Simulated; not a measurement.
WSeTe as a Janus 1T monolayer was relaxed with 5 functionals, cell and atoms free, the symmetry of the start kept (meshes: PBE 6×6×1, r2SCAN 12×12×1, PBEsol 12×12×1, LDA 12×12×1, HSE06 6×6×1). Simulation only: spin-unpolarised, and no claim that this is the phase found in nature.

The LDA result:
```yaml
crystal:
  lattice:
    - [3.30268, 0.00000, 0.00000]
    - [-1.65134, 2.86021, 0.00000]
    - [0.00000, 0.00000, 30.93641]
  atoms:
    - { symbol: W, position: [0.00000, 0.00000, 0.29437] }
    - { symbol: Se, position: [0.33333, 0.66667, 0.34716] }
    - { symbol: Te, position: [0.66667, 0.33333, 0.23123] }
```
The sheet repeats along a and b alone.

The sheet's in-plane cell has a = 3.303 Å, b = 3.303 Å (γ = 120.0°), and its outermost atoms lie 3.59 Å apart along the normal. Around W lie 3 Se at 2.51 Å and 3 Te at 2.73 Å; around Se lie 3 W at 2.51 Å; around Te lie 3 W at 2.73 Å and 6 Te at 3.30 Å.

(1) Order the functionals by the relaxed area, smallest first.
A. LDA
B. HSE06
C. PBEsol
D. PBE
E. r2SCAN

(2) How does the cell change with HSE06?

(3) What lattice does PBE give?

## Answers

(1) A (3.15 Å²/atom), C (3.19 Å²/atom), B (3.23 Å²/atom), D (3.31 Å²/atom), E (3.36 Å²/atom).

(2) a = 3.348 Å; the area differs by +2.7 % from LDA's. W has 3 Se at 2.53 Å and 3 Te at 2.74 Å; Se has 3 W at 2.53 Å; Te has 3 W at 2.74 Å.

(3) a = 3.385 Å; the area differs by +5.0 % from LDA's. Around W lie 3 Se at 2.55 Å and 3 Te at 2.77 Å; around Se lie 3 W at 2.55 Å; around Te lie 3 W at 2.77 Å.

Timing: 6 timed runs behind this (inputs of 3 atoms) took 7.2 s to 3.3 min of wall time each (median 12 s), on 2 threads of AMD EPYC 7R13 (Zen 3), plus one NVIDIA H100 GPU for 5 of the runs. Among them: PBEsol relaxation, 7.2 s on one NVIDIA H100 GPU, with 2 threads; HSE06 relaxation, 3.3 min on one NVIDIA H100 GPU, with 2 threads. The times give a sense of scale, and aren't a controlled comparison. The hosts were shared with other jobs. The program was a development build.
